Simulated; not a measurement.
Level of theory: DFT PBE, scalar-relativistic, plane waves, PAW. Settings: cutoff 420 eV, Γ-centred meshes spaced at most about 0.3 Å⁻¹ (2π included), Gaussian smearing. No spin polarisation.

These are static total energies at zero pressure.

Question: Which of these relaxed structures of Sn4SeS3 is the lowest in energy?
A.

```
CELL_PARAMETERS angstrom
4.51429 0.00000 0.00000
0.00000 4.06440 0.00000
-0.00794 0.00000 11.50742
ATOMIC_POSITIONS crystal
Sn 0.64329 0.50000 0.61392
Sn 0.10557 0.00000 0.87516
Sn 0.36855 0.00000 0.37953
Sn 0.86535 0.50000 0.12527
Se 0.52721 0.50000 0.85305
S 0.48172 0.00000 0.15417
S 0.02399 0.00000 0.64664
S 0.98430 0.50000 0.35226
```

B.

```
CELL_PARAMETERS angstrom
2.08730 1.20510 13.62630
-2.08730 1.20510 13.62630
0.00000 -2.41021 13.62630
ATOMIC_POSITIONS crystal
Sn 0.62245 0.62245 0.62245
Sn 0.87415 0.87415 0.87415
Sn 0.12585 0.12585 0.12585
Sn 0.37755 0.37755 0.37755
Se 0.00000 0.00000 0.00000
S 0.24835 0.24835 0.24835
S 0.50000 0.50000 0.50000
S 0.75165 0.75165 0.75165
```

C.

```
CELL_PARAMETERS angstrom
12.01838 -2.05989 0.00000
12.01838 2.05989 0.00000
-0.72725 0.00000 4.27774
ATOMIC_POSITIONS crystal
Sn 0.94255 0.94255 0.82411
Sn 0.56661 0.56661 0.38474
Sn 0.68998 0.68998 0.01045
Sn 0.31186 0.31186 0.62480
Se 0.45125 0.45125 0.36665
S 0.05288 0.05288 0.96650
S 0.20260 0.20260 0.61762
S 0.79892 0.79892 0.20514
```

Answer: A. The next of these, C, lies 11 meV/atom higher. Forms: A Pm; C Cm; B R-3m. Counting S or Se atoms around Sn (for each partner element, those within 1.25 times its shortest distance or 1.15 times the sum of covalent radii, where it is the nearest in units of that sum or under 1.3; a plus sign parts groups by distance over the sum of covalent radii; the shortest distance is added where it exceeds 1.18 times the sum of covalent radii; a slash parts the counts of unlike sites): A has Sn 3/3+2; C has Sn 3/3+2/5; B has Sn 6/6 from 2.9 Å. Origin: A and B, invented; C, invented, then shaken at random and relaxed again.

Weakly bound directions are ill-defined at this level, which has no dispersion term (Pm, Cm), and this can change margins and order among such cells. Cells relaxed within their symmetry can be saddle points. Some candidate types were left out of the draw beforehand, so a known form may be missing.
